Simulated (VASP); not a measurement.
# Fe, exchange constants from collinear orders: which settings are enough?

Fe, Fmmm (no. 69), 8 atoms in the cell. PBE, collinear orders mapped on a Heisenberg model; PAW potentials Fe (PBE set). VASP 6.6.1.

Wanted: order energies within 2 meV per magnetic atom.

Supercell matrix: 2, 0, 0, 0, 2, 0, 0, 0, 2; U: none.

POSCAR:
```
Fe
1.0
    0.0000000000      3.8834793812      3.9302103246
    2.9968794198      0.0000000000      3.9302103246
    2.9968794198      3.8834793812      0.0000000000
Fe
8
Direct
    0.0000000000      0.0000000000      0.0000000000
    0.0000000000      0.0000000000      0.5000000000
    0.0000000000      0.5000000000      0.0000000000
    0.0000000000      0.5000000000      0.5000000000
    0.5000000000      0.0000000000      0.0000000000
    0.5000000000      0.0000000000      0.5000000000
    0.5000000000      0.5000000000      0.0000000000
    0.5000000000      0.5000000000      0.5000000000
```

The series start from Electronic algorithm: Normal; Density mixing: linear for magnets; Projectors in real space: false; Precision mode: Accurate; SCF threshold (eV): 1e-5; Cutoff (eV): 430; k-point spacing (1/Å): 0.3. Each series keeps the choices made before it, and each single choice may use up half of a tolerance. Times cover all steps of a run.

## Electronic algorithm

| Electronic algorithm | Order energies, largest deviation (meV per magnetic atom) | Time (s) |
|---|---|---|
| Normal | 0.0 | 277 |
| Fast | 0.0 | 339 |

## Density mixing

| Density mixing | Order energies, largest deviation (meV per magnetic atom) | Time (s) |
|---|---|---|
| linear for magnets | 0.0 | 277 |
| default | 0.0 | 245 |
| AMIX 0.2, AMIX_MAG 0.8 | 0.0 | 288 |

## Projectors in real space

| Projectors in real space | Order energies, largest deviation (meV per magnetic atom) | Time (s) |
|---|---|---|
| false | 0.0 | 277 |
| Auto | 0.0 | 707 |

## Precision mode

| Precision mode | Order energies, largest deviation (meV per magnetic atom) | Time (s) |
|---|---|---|
| Accurate | 0.0 | 277 |
| Normal | 0.0 | 200 |

## SCF threshold (eV)

| SCF threshold (eV) | Order energies, largest deviation (meV per magnetic atom) | Time (s) |
|---|---|---|
| 0.0001 | 0.0 | 259 |
| 1e-5 | 0.0 | 277 |
| 1e-6 (reference) | 0.0 | 330 |

## Cutoff (eV)

| Cutoff (eV) | Order energies, largest deviation (meV per magnetic atom) | Time (s) |
|---|---|---|
| 300 | 0.1 | 119 |
| 360 | 0.1 | 173 |
| 430 | 0.0 | 259 |
| 520 | 0.0 | 362 |
| 600 (reference) | 0.0 | 363 |

## k-point spacing (1/Å)

| k-point spacing (1/Å) | Order energies, largest deviation (meV per magnetic atom) | Time (s) |
|---|---|---|
| 0.4 | 23.5 | 60 |
| 0.3 | 5.6 | 119 |
| 0.24 | 2.5 | 202 |
| 0.19 | 0.6 | 390 |
| 0.15 (reference) | 0.0 | 715 |

## Question

The rows run from the loosest to the tightest (no order: electronic algorithm, density mixing, projectors in real space, precision mode). For each series: choose the loosest value from which every tighter one stays within half of the tolerance; where there is no order, keep the first row unless others stay within half of the tolerance and take at least 30 % less time, and then take the fastest.

## Answer

- Electronic algorithm: Normal
- Density mixing: linear for magnets
- Projectors in real space: false
- Precision mode: Accurate
- SCF threshold (eV): 0.0001
- Cutoff (eV): 300
- k-point spacing (1/Å): 0.19

## All choices together

| Input | Order energies, largest deviation (meV per magnetic atom) | Time (s) |
|---|---|---|
| default cutoff, precision, smearing, threshold and mixing without LASPH on a coarse mesh (naive) | 18.1 | 26 |
| chosen settings | 0.6 | 390 |
| reference settings throughout | 0.0 | 2384 |

The tolerance is met.

Values of the reference run: Order energies: 0, 212.7, 158, 405.8 meV per magnetic atom, against the parallel order.

## The input

INCAR.step1:
```
PREC     = Accurate       # precision mode
ENCUT    = 300            # plane-wave cutoff, eV
EDIFF    = 1E-4           # SCF threshold, eV
NELM     = 200            # most SCF steps
ALGO     = Normal         # electronic algorithm
ISMEAR   = 1              # smearing method
SIGMA    = 0.1            # smearing width, eV
LREAL    = False          # projectors in reciprocal space
LASPH    = True           # aspherical terms in the spheres
LMAXMIX  = 4              # l up to which the mixer works
LORBIT   = 11             # projections on sites
LWAVE    = False          # write WAVECAR
LCHARG   = False          # write CHGCAR
GGA      = PE             # functional
ISPIN    = 2              # spin polarisation
AMIX     = 0.2          
BMIX     = 1E-4         
AMIX_MAG = 0.8          
BMIX_MAG = 1E-4         
MAGMOM   = 3.5 3.5 3.5 3.5 3.5 3.5 3.5 3.5 # initial moments
```

INCAR.step2, as INCAR.step1 but for:
```
- MAGMOM = 3.5 3.5 3.5 3.5 3.5 3.5 3.5 3.5
+ MAGMOM = 3.5 3.5 3.5 3.5 -3.5 -3.5 -3.5 -3.5
```

INCAR.step3 to INCAR.step4 change the same tag again: MAGMOM = 3.5 3.5 -3.5 -3.5 -3.5 -3.5 3.5 3.5, 3.5 -3.5 -3.5 3.5 3.5 -3.5 -3.5 3.5.

KPOINTS:
```
Automatic mesh
0
Gamma
  9 9 9
  0 0 0
```

Commands (each step's output is kept before the next begins):
```
cat potpaw_PBE.64/Fe/POTCAR > POTCAR
cp INCAR.step1 INCAR
mpirun -np 4 vasp_std > vasp.out
rm WAVECAR CHG
cp INCAR.step2 INCAR
mpirun -np 4 vasp_std > vasp.out
rm WAVECAR CHG
cp INCAR.step3 INCAR
mpirun -np 4 vasp_std > vasp.out
rm WAVECAR CHG
cp INCAR.step4 INCAR
mpirun -np 4 vasp_std > vasp.out
```

Limits: There are as many constants as energy differences, so the fit has no check of its own; mean-field theory gives too high a temperature for these constants; only collinear orders were run.

The chosen input took VASP 6.6.1 390 s on 4 cores (Intel Xeon 6975P-C (Granite Rapids)), a shared host.

## An input that fails: too few electronic steps

The electronic loop stops at its limit of 8 steps.

Changes against the starting input:
```
- NELM = 200
+ NELM = 8
```
